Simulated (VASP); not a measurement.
# SnS in VASP 6.6.1, single-point calculation

INCAR

```
NSW = 0
MAGMOM = -2 2
PREC = Accurate
LCHARG = .FALSE.
NBANDS = 17
LWAVE = .FALSE.
LASPH = .TRUE.
NELM = 120
ENCUT = 520
LREAL = .FALSE.
METAGGA = R2SCAN
ISIF = 2
ALGO = Normal
EDIFF = 1E-7
IBRION = -1
ISPIN = 2
ISMEAR = -1
SIGMA = 0.02
ADDGRID = .TRUE.
```

KPOINTS

```
KPOINTS created by Atomic Simulation Environment
0
Gamma
8 8 8
0 0 0
```

POSCAR

```
Sn S
 1.0000000000000000
    -0.0000000000000000    2.9035652203523230    2.9035652203523230
     2.9035652203523230    0.0000000000000000    2.9035652203523230
     2.9035652203523230    2.9035652203523230   -0.0000000000000000
 Sn  S
   1   1
Cartesian
  0.0000000000000000  0.0000000000000000  0.0000000000000000
  2.9035652203523230  2.9035652203523230  2.9035652203523230
```

The recommended PBE PAW datasets give the neutral cell 20 valence electrons.

Command

```
mpirun -np 1 vasp_std
```

OSZICAR

```
N       E                     dE             d eps       ncg     rms          rms(c)
DAV:   1     0.110921677356E+03    0.11092E+03   -0.10042E+04  2000   0.151E+03
DAV:   2    -0.222554628456E+02   -0.13318E+03   -0.12910E+03  2132   0.370E+02
DAV:   3    -0.353865880583E+02   -0.13131E+02   -0.13042E+02  2417   0.990E+01
DAV:   4    -0.357428156124E+02   -0.35623E+00   -0.35595E+00  2536   0.170E+01
DAV:   5    -0.357537779667E+02   -0.10962E-01   -0.10962E-01  2870   0.289E+00    0.124E+01
DAV:   6    -0.334150713400E+02    0.23387E+01   -0.20957E+00  2639   0.165E+01    0.586E+00
DAV:   7    -0.335176540399E+02   -0.10258E+00   -0.34981E-01  2322   0.413E+00    0.316E+00
DAV:   8    -0.335366497526E+02   -0.18996E-01   -0.14700E-01  2282   0.237E+00    0.128E+00
DAV:   9    -0.335392146342E+02   -0.25649E-02   -0.28125E-02  2195   0.114E+00    0.606E-01
DAV:  10    -0.335356704838E+02    0.35442E-02   -0.40421E-03  2322   0.493E-01    0.153E-01
DAV:  11    -0.335357428866E+02   -0.72403E-04   -0.50226E-04  2339   0.157E-01    0.774E-02
DAV:  12    -0.335358144146E+02   -0.71528E-04   -0.93508E-05  2497   0.833E-02    0.408E-02
DAV:  13    -0.335358464001E+02   -0.31985E-04   -0.51353E-05  2225   0.630E-02    0.122E-02
DAV:  14    -0.335358493014E+02   -0.29013E-05   -0.75177E-06  2396   0.262E-02    0.467E-03
DAV:  15    -0.335358496245E+02   -0.32303E-06   -0.15733E-06  2479   0.117E-02    0.225E-03
DAV:  16    -0.335358493677E+02    0.25676E-06   -0.38104E-07  2136   0.436E-03    0.570E-04
DAV:  17    -0.335358493114E+02    0.56290E-07   -0.27395E-08  1080   0.132E-03
   1 F= -.33535849E+02 E0= -.33535849E+02  d E =-.232389E-07  mag=    -0.0000
```

Standard output (part)

```
POSCAR found type information on POSCAR SnS
 POSCAR found :  2 types and       2 ions
 LDA part: xc-table for (None), standard interpolation
 POSCAR, INCAR and KPOINTS ok, starting setup
 WAVECAR not read
 entering main loop
```

It converged. Results: pressure 0.0 GPa; magnetic moment of the cell 0.00 μB.

On sound settings r²SCAN gives a gap of 0.51 eV on its mesh and a pressure of 0.0 GPa for the intended cell.

The run took about 2.2 min on one core of a shared host (Intel Xeon Platinum 8488C) and held 0.29 GiB at most.
